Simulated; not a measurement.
All numbers below come from DFT PBE, scalar-relativistic, plane waves, PAW. Settings: cutoff 420 eV, Γ-centred meshes spaced at most about 0.3 Å⁻¹, and about 0.25 Å⁻¹ or finer for metals (2π included), Gaussian smearing. No spin polarisation.

All energies are static (0 K, no zero-point motion).

Two relaxed structures of SiGeTe₂S₂:

A.

```
Si Ge Te S
1.0
    -2.42928    2.42928    5.89074
     2.42928   -2.42928    5.89074
     2.42928    2.42928   -5.89074
Si Ge Te S
1 1 2 2
Direct
  0.50000 0.50000 0.00000
  0.00000 0.00000 0.00000
  0.74435 0.74435 0.00000
  0.25565 0.25565 0.00000
  0.50000 0.00000 0.50000
  0.00000 0.50000 0.50000
```

B.

```
Si Ge Te S
1.0
     3.42979    0.00000    0.00000
     0.00000    3.42979    0.00000
     0.00000    0.00000   13.47747
Si Ge Te S
1 1 2 2
Cartesian
  1.7149 1.7149 0.0000
  0.0000 0.0000 0.0000
  0.0000 0.0000 2.8652
  0.0000 0.0000 10.6123
  1.7149 0.0000 6.7387
  0.0000 1.7149 6.7387
```

Problem. Which is lower in energy, and by how much?

Solution. A is lower, by 0.45 eV/atom. A has space group I4/mmm (No. 139), 23.2 Å³/atom and no gap on its mesh; B has space group P4/mmm (No. 123), 26.4 Å³/atom and no gap. The shortest distance is 2.43 Å (Ge–S and Si–S) in A and 2.43 Å (Si–Ge and S–S) in B. Even the lower one lies +0.04 eV/atom against the reference forms of the elements (uncorrected), so neither is stable at this level. In A, around Si lie 4 S at 2.43 Å and 2 Te at 2.88 Å; around Ge lie 4 S at 2.43 Å and 2 Te at 3.01 Å; around Te lie 1 Si at 2.88 Å and 1 Ge at 3.01 Å; S has 2 Ge at 2.43 Å and 2 Si at 2.43 Å. In B, Si has 4 Ge at 2.43 Å; Ge has 4 Si at 2.43 Å and 2 Te at 2.87 Å; Te has 1 Ge at 2.87 Å; S has 4 S at 2.43 Å. Both come from invented guesses.

Weakly bound directions are ill-defined at this level, which has no dispersion term (P4/mmm), and this can change margins and order among such cells. Spin–orbit coupling, which can matter for Te, is left out. The zero gap of I4/mmm may come from the functional, which often closes small gaps. Cells relaxed within their symmetry can be saddle points.
